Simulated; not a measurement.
The cell is Ga2SbAs as one 4-atom ordering (P-4m2) on the zincblende lattice; cell and atoms were relaxed with r2SCAN. It is tetragonal, P-4m2 (No. 115); a = 4.178 Å, c = 5.897 Å in the conventional setting, 25.74 Å³ an atom. As has 4 Ga at 2.50 Å; Ga has 2 As at 2.50 Å and 2 Sb at 2.62 Å; Sb has 4 Ga at 2.62 Å.

```
As Ga Sb
1.0
     4.17832    0.00000    0.00000
     0.00000    4.17832    0.00000
     0.00000    0.00000    5.89680
As Ga Sb
1 2 1
Direct
  0.00000 0.00000 0.00000
  0.00000 0.50000 0.76708
  0.50000 0.00000 0.23292
  0.50000 0.50000 0.50000
```

The questions ask for values computed with an electronic-structure code on this geometry. All values are calculated for a non-magnetic cell, which may be hypothetical.

Problem. Is there a gap with r2SCAN, and of what kind?

Solution. r2SCAN gives a direct gap of 0.26 eV at Γ.

Problem. Estimate the gap with PBE on 6×6×4.

Solution. With PBE the gap closes, the bands meeting at Γ.

Problem. How does the gap change from r2SCAN to PBE+SOC (6×6×4)?

Solution. With PBE+SOC the valence top lies at Γ and the conduction bottom at R, 0.03 eV higher; the smallest vertical gap, at Γ, is 0.07 eV. (This is within a few times the smearing of 0.02 eV, so the filling near the edges can be smeared.) Spin-orbit coupling itself accounts for +0.03 eV, but from so small a gap the bands have probably crossed and parted again, inverted. The gap differs by -0.23 eV from r2SCAN's.

Problem. What does HSE06 give for the gap (4×4×4 mesh)?

Solution. HSE06 gives a direct gap of 0.63 eV at Γ. The gap differs by +0.37 eV from r2SCAN's.

Only the levels marked +SOC include spin-orbit coupling.

The meshes of the hybrids are coarse, so their gaps aren't converged to the digits shown.

Gaps under 0.1 eV (PBE+SOC) can't be told from a closed one: the bands may be in normal order or already inverted, which a gap's size doesn't show.

Time and hardware: 6 timed runs behind this (inputs of 4 atoms) needed 13 s to 2.3 min of wall time each (median 39 s), on 2 threads (processor not recorded). For example: PBE band structure, 13 s; r2SCAN single point, 15 s; PBE relaxation, 32 s; r2SCAN relaxation, 56 s; HSE06 single point, 2.3 min. Each time covers all that its run computed. The program was a development build.
